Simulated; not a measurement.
**A cubic series with Se**

All numbers below come from DFT PBE, scalar-relativistic, plane waves, PAW. Settings: cutoff 420 eV, Γ-centred meshes spaced at most about 0.3 Å⁻¹, and about 0.25 Å⁻¹ or finer for metals (2π included), Gaussian smearing. Collinear spin in cells that started with moments and kept them past the coarse steps, no spin elsewhere.

Formation energies are uncorrected and refer to the elements' standard structures at the same level.

All take Pm-3m (No. 221), with the elements, in rising electronegativity, on sites of multiplicity and symmetry 1 (m-3m); 1 (m-3m); 3 (4/mmm). They are trial structures, relaxed alike, and needn't be the stable forms.

```csv
formula,mean covalent radius (Å),a (Å),V (Å³/atom),ΔE_f (eV/atom),gap on mesh (eV)
YCrSe3,1.38,4.859,22.9,-0.67,0.00
YAlSe3,1.34,4.893,23.4,-0.80,0.00
MoPdSe3,1.31,4.903,23.6,0.44,0.00
TiWSe3,1.36,4.933,24.0,0.45,0.00
TaPtSe3,1.33,4.971,24.6,0.50,0.00
YbPdSe3,1.37,5.301,29.8,0.15,0.00
LaGdSe3,1.53,5.630,35.7,-1.01,0.00
```

Question: Estimate the lattice constant of LuScSe3 (mean covalent radius 1.43 Å) from the trend.

Answer: A straight line through the rows is a = 0.39 Å + 3.40 × radius, with an rms misfit of 2.7 %. It gives 5.25 Å. The computed value is 5.077 Å, so the line is off by +3.4 %. Series like this were kept only where the rows follow a line; many others don't. The rest of its row, which the trend in size doesn't give: 26.2 Å³/atom, -0.98 eV/atom, gap 0.00 eV.

Spin–orbit coupling, which can matter for Pt, Ta and W, is left out. The zero gap of LuScSe3 Pm-3m may come from the functional, which often closes small gaps. No Hubbard U is applied to the 3d shell of Cr. The reference form of Se is held partly by dispersion forces, which this level lacks. The 4f shell of Gd and Yb is treated without a Hubbard U, which places its levels poorly. Another magnetic order may lie lower. Cells relaxed within their symmetry can be saddle points.

Cost: 8 of the runs behind this (PBE cell relaxation; inputs of 5 atoms) took 30 s to 3.1 min of wall time each (median 92 s), on one thread of Arm Neoverse V1 or Arm Neoverse V2. Launch command: `dft run input.yaml --threads 1 --pin off --max-ram 2048MiB --backend cpu --events-out ev --progress --plain --runs-dir out`. The hosts were shared with other jobs. The program was a development build.
